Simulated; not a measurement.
Level of theory: DFT PBE, scalar-relativistic, plane waves, PAW. All cells share a 420 eV cutoff and Γ-centred k meshes spaced about 0.3 Å⁻¹ or finer (0.25 for metals, 2π included). No spin polarisation.

These are static total energies at zero pressure.

Two forms of Si4Ge were relaxed alike.

A.

```
CELL_PARAMETERS angstrom
1.95259 1.12733 15.93461
-1.95259 1.12733 15.93461
0.00000 -2.25466 15.93461
ATOMIC_POSITIONS crystal
Si 0.22437 0.22437 0.22437
Si 0.57393 0.57393 0.57393
Si 0.62339 0.62339 0.62339
Si 0.17478 0.17478 0.17478
Si 0.82522 0.82522 0.82522
Si 0.77563 0.77563 0.77563
Si 0.42607 0.42607 0.42607
Si 0.37661 0.37661 0.37661
Ge 0.97401 0.97401 0.97401
Ge 0.02599 0.02599 0.02599
```

B.

```
CELL_PARAMETERS angstrom
1.95234 1.12718 15.94584
-1.95234 1.12718 15.94584
0.00000 -2.25437 15.94584
ATOMIC_POSITIONS crystal
Si 0.22663 0.22663 0.22663
Si 0.57609 0.57609 0.57609
Si 0.97523 0.97523 0.97523
Si 0.62567 0.62567 0.62567
Si 0.02477 0.02477 0.02477
Si 0.37433 0.37433 0.37433
Si 0.77337 0.77337 0.77337
Si 0.42391 0.42391 0.42391
Ge 0.17605 0.17605 0.17605
Ge 0.82395 0.82395 0.82395
```

Problem. Which placement of the atoms is lower in energy, and by how much?

Solution. They are level within the accuracy (1 meV/atom apart, with A the lower in these runs). The two share one framework of sites and differ in which element sits where. A has Si and Ge ordered on diamond sites, space group R-3m (No. 166), 21.0 Å³/atom and a gap of 0.51 eV on its mesh; B has Si and Ge ordered on diamond sites, space group R-3m (No. 166), 21.1 Å³/atom and a gap of 0.36 eV. Counting Si atoms around Ge (those within 1.25 times the shortest such distance or 1.15 times the sum of covalent radii), A has Ge 3 and B has Ge 1. Both come from trial cells of a structure search.

Kohn–Sham gaps at this level usually fall short of measured ones. Small gaps are read on the mesh alone, and bands can cross between its points. With atoms moved at random, A and B came back.

Timing: of two of the runs behind this (PBE cell relaxation; inputs of 10 atoms), the shorter took 60 s of wall time and the longer 1.9 min, on one thread of AMD EPYC 9R45 (Zen 5). Launch command: `dft run input.yaml --threads 1 --pin off --max-ram 2560MiB --backend cpu --events-out ev --progress --plain --runs-dir out`. The hosts were shared, and the program was a development build.
